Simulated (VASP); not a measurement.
# Al: parallel tempering

Al, Fm-3m (no. 225), 16 atoms in the cell. PBE, parallel tempering; PAW potentials Al (PBE set).

Ensemble: parallel tempering; Temperatures (K): 300, 330, 363, 399; Steps between swap attempts: 5.

## Input

01/INCAR:
```
GGA = PE
PREC = Normal
ENCUT = 240
EDIFF = 1e-05
NELMIN = 4
NELM = 60
ALGO = Fast
LREAL = Auto
LASPH = .TRUE.
ISMEAR = -1
SIGMA = 0.05
ISYM = 0
LWAVE = .FALSE.
LCHARG = .FALSE.
IBRION = 0
NSW = 218
POTIM = 2.0
ISIF = 2
RANDOM_SEED = 203274 0 0
MDALGO = 3
LANGEVIN_GAMMA = 10
IMAGES = 4
LTEMPER = .TRUE.
NTEMPER = 5
TEBEG = 300
TEEND = 300
```

02/INCAR:
```
GGA = PE
PREC = Normal
ENCUT = 240
EDIFF = 1e-05
NELMIN = 4
NELM = 60
ALGO = Fast
LREAL = Auto
LASPH = .TRUE.
ISMEAR = -1
SIGMA = 0.05
ISYM = 0
LWAVE = .FALSE.
LCHARG = .FALSE.
IBRION = 0
NSW = 218
POTIM = 2.0
ISIF = 2
RANDOM_SEED = 203275 0 0
MDALGO = 3
LANGEVIN_GAMMA = 10
IMAGES = 4
LTEMPER = .TRUE.
NTEMPER = 5
TEBEG = 330
TEEND = 330
```

03/INCAR:
```
GGA = PE
PREC = Normal
ENCUT = 240
EDIFF = 1e-05
NELMIN = 4
NELM = 60
ALGO = Fast
LREAL = Auto
LASPH = .TRUE.
ISMEAR = -1
SIGMA = 0.05
ISYM = 0
LWAVE = .FALSE.
LCHARG = .FALSE.
IBRION = 0
NSW = 218
POTIM = 2.0
ISIF = 2
RANDOM_SEED = 203276 0 0
MDALGO = 3
LANGEVIN_GAMMA = 10
IMAGES = 4
LTEMPER = .TRUE.
NTEMPER = 5
TEBEG = 363
TEEND = 363
```

04/INCAR:
```
GGA = PE
PREC = Normal
ENCUT = 240
EDIFF = 1e-05
NELMIN = 4
NELM = 60
ALGO = Fast
LREAL = Auto
LASPH = .TRUE.
ISMEAR = -1
SIGMA = 0.05
ISYM = 0
LWAVE = .FALSE.
LCHARG = .FALSE.
IBRION = 0
NSW = 218
POTIM = 2.0
ISIF = 2
RANDOM_SEED = 203277 0 0
MDALGO = 3
LANGEVIN_GAMMA = 10
IMAGES = 4
LTEMPER = .TRUE.
NTEMPER = 5
TEBEG = 399
TEEND = 399
```

INCAR:
```
  ALGO = Fast
  EDIFF = 1E-5
  ENCUT = 240
  GGA = PE
  IBRION = 0
  IMAGES = 4
  ISIF = 2
  ISMEAR = -1
  ISYM = 0
  LANGEVIN_GAMMA = 10
  LASPH = True
  LCHARG = False
  LREAL = Auto
  LTEMPER = True
  LWAVE = False
  MDALGO = 3
  NELM = 60
  NELMIN = 4
  NSW = 218
  NTEMPER = 5
  POTIM = 2.0
  PREC = Normal
  RANDOM_SEED = 203274 0 0
  SIGMA = 0.05
  TEBEG = 300
  TEEND = 300
```

KPOINTS:
```
k-points
0
Monkhorst-Pack
  2 2 2
```

01/POSCAR:
```
Al
1.0
    0.0000000000      4.0496100000      4.0496100000
    4.0496100000      0.0000000000      4.0496100000
    8.0992200000      8.0992200000      0.0000000000
Al
16
Direct
    0.0000000000      0.0000000000      0.0000000000
    0.0000000000      0.0000000000      0.2500000000
    0.0000000000      0.0000000000      0.5000000000
    0.0000000000      0.0000000000      0.7500000000
    0.0000000000      0.5000000000      0.0000000000
    0.0000000000      0.5000000000      0.2500000000
    0.0000000000      0.5000000000      0.5000000000
    0.0000000000      0.5000000000      0.7500000000
    0.5000000000      0.0000000000      0.0000000000
    0.5000000000      0.0000000000      0.2500000000
    0.5000000000      0.0000000000      0.5000000000
    0.5000000000      0.0000000000      0.7500000000
    0.5000000000      0.5000000000      0.0000000000
    0.5000000000      0.5000000000      0.2500000000
    0.5000000000      0.5000000000      0.5000000000
    0.5000000000      0.5000000000      0.7500000000
```

02/POSCAR:
```
Al
1.0
    0.0000000000      4.0496100000      4.0496100000
    4.0496100000      0.0000000000      4.0496100000
    8.0992200000      8.0992200000      0.0000000000
Al
16
Direct
    0.0000000000      0.0000000000      0.0000000000
    0.0000000000      0.0000000000      0.2500000000
    0.0000000000      0.0000000000      0.5000000000
    0.0000000000      0.0000000000      0.7500000000
    0.0000000000      0.5000000000      0.0000000000
    0.0000000000      0.5000000000      0.2500000000
    0.0000000000      0.5000000000      0.5000000000
    0.0000000000      0.5000000000      0.7500000000
    0.5000000000      0.0000000000      0.0000000000
    0.5000000000      0.0000000000      0.2500000000
    0.5000000000      0.0000000000      0.5000000000
    0.5000000000      0.0000000000      0.7500000000
    0.5000000000      0.5000000000      0.0000000000
    0.5000000000      0.5000000000      0.2500000000
    0.5000000000      0.5000000000      0.5000000000
    0.5000000000      0.5000000000      0.7500000000
```

03/POSCAR:
```
Al
1.0
    0.0000000000      4.0496100000      4.0496100000
    4.0496100000      0.0000000000      4.0496100000
    8.0992200000      8.0992200000      0.0000000000
Al
16
Direct
    0.0000000000      0.0000000000      0.0000000000
    0.0000000000      0.0000000000      0.2500000000
    0.0000000000      0.0000000000      0.5000000000
    0.0000000000      0.0000000000      0.7500000000
    0.0000000000      0.5000000000      0.0000000000
    0.0000000000      0.5000000000      0.2500000000
    0.0000000000      0.5000000000      0.5000000000
    0.0000000000      0.5000000000      0.7500000000
    0.5000000000      0.0000000000      0.0000000000
    0.5000000000      0.0000000000      0.2500000000
    0.5000000000      0.0000000000      0.5000000000
    0.5000000000      0.0000000000      0.7500000000
    0.5000000000      0.5000000000      0.0000000000
    0.5000000000      0.5000000000      0.2500000000
    0.5000000000      0.5000000000      0.5000000000
    0.5000000000      0.5000000000      0.7500000000
```

04/POSCAR:
```
Al
1.0
    0.0000000000      4.0496100000      4.0496100000
    4.0496100000      0.0000000000      4.0496100000
    8.0992200000      8.0992200000      0.0000000000
Al
16
Direct
    0.0000000000      0.0000000000      0.0000000000
    0.0000000000      0.0000000000      0.2500000000
    0.0000000000      0.0000000000      0.5000000000
    0.0000000000      0.0000000000      0.7500000000
    0.0000000000      0.5000000000      0.0000000000
    0.0000000000      0.5000000000      0.2500000000
    0.0000000000      0.5000000000      0.5000000000
    0.0000000000      0.5000000000      0.7500000000
    0.5000000000      0.0000000000      0.0000000000
    0.5000000000      0.0000000000      0.2500000000
    0.5000000000      0.0000000000      0.5000000000
    0.5000000000      0.0000000000      0.7500000000
    0.5000000000      0.5000000000      0.0000000000
    0.5000000000      0.5000000000      0.2500000000
    0.5000000000      0.5000000000      0.5000000000
    0.5000000000      0.5000000000      0.7500000000
```

Commands:
```
cat potpaw_PBE.64/Al/POTCAR > POTCAR
mpirun -np 4 vasp_std > vasp.out
```

## Result

Mean potential energy by target temperature, over all images (they swap their temperatures):

| Target temperature (K) | Mean potential energy (eV/atom) |
|---|---|
| 300 | -3.7385 |
| 330 | -3.7341 |
| 363 | -3.7316 |
| 399 | -3.7290 |

01/OSZICAR:
```
N       E                     dE             d eps       ncg     rms          rms(c)
DAV:   1     0.236690058502E+02    0.23669E+02   -0.10258E+04   792   0.610E+02
DAV:   2    -0.572540295676E+02   -0.80923E+02   -0.75690E+02   951   0.103E+02
DAV:   3    -0.606372568096E+02   -0.33832E+01   -0.32545E+01  1024   0.189E+01
DAV:   4    -0.606774699309E+02   -0.40213E-01   -0.40075E-01   920   0.219E+00
DAV:   5    -0.606778992697E+02   -0.42934E-03   -0.42908E-03   980   0.218E-01    0.633E+00
RMM:   6    -0.604652941908E+02    0.21261E+00   -0.23640E-02   792   0.628E-01    0.367E+00
RMM:   7    -0.603098057927E+02    0.15549E+00   -0.65852E-02   792   0.998E-01    0.423E-01
RMM:   8    -0.603082122281E+02    0.15936E-02   -0.48824E-03   792   0.292E-01    0.398E-02
RMM:   9    -0.603082397880E+02   -0.27560E-04   -0.54818E-04   792   0.117E-01    0.657E-02
RMM:  10    -0.603082501907E+02   -0.10403E-04   -0.12705E-04   589   0.312E-02    0.189E-01
RMM:  11    -0.603082350770E+02    0.15114E-04   -0.97592E-06   491   0.141E-02    0.657E-02
RMM:  12    -0.603082338625E+02    0.12146E-05   -0.22533E-06   471   0.821E-03
[... left out ...]
    202 T=   495. E= -.58703455E+02 F= -.59727260E+02 E0= -.59696245E+02  EK= 0.10238E+01 SP= 0.00E+00 SK= 0.00E+00
    217 T=   353. E= -.58591734E+02 F= -.59322061E+02 E0= -.59296102E+02  EK= 0.73033E+00 SP= 0.00E+00 SK= 0.00E+00
[... last step whole ...]
       N       E                     dE             d eps       ncg     rms          rms(c)
DAV:   1    -0.592961513334E+02    0.25908E-01   -0.11626E-02   874   0.621E-01    0.548E-02
RMM:   2    -0.592962680847E+02   -0.11675E-03   -0.15995E-03   792   0.193E-01    0.136E-02
RMM:   3    -0.592962713026E+02   -0.32179E-05   -0.14423E-04   792   0.613E-02    0.146E-02
RMM:   4    -0.592962726880E+02   -0.13854E-05   -0.17012E-05   457   0.215E-02
    218 T=   336. E= -.58601285E+02 F= -.59296273E+02 E0= -.59270564E+02  EK= 0.69499E+00 SP= 0.00E+00 SK= 0.00E+00
```

Limits: 436 fs of 16 atoms are too short for converged averages; the cell is only 4.7 Å across, so each atom moves in step with near copies of itself.

VASP 6.6.1 took 1404 s on 4 cores (Intel Xeon 6975P-C (Granite Rapids)), a shared host.
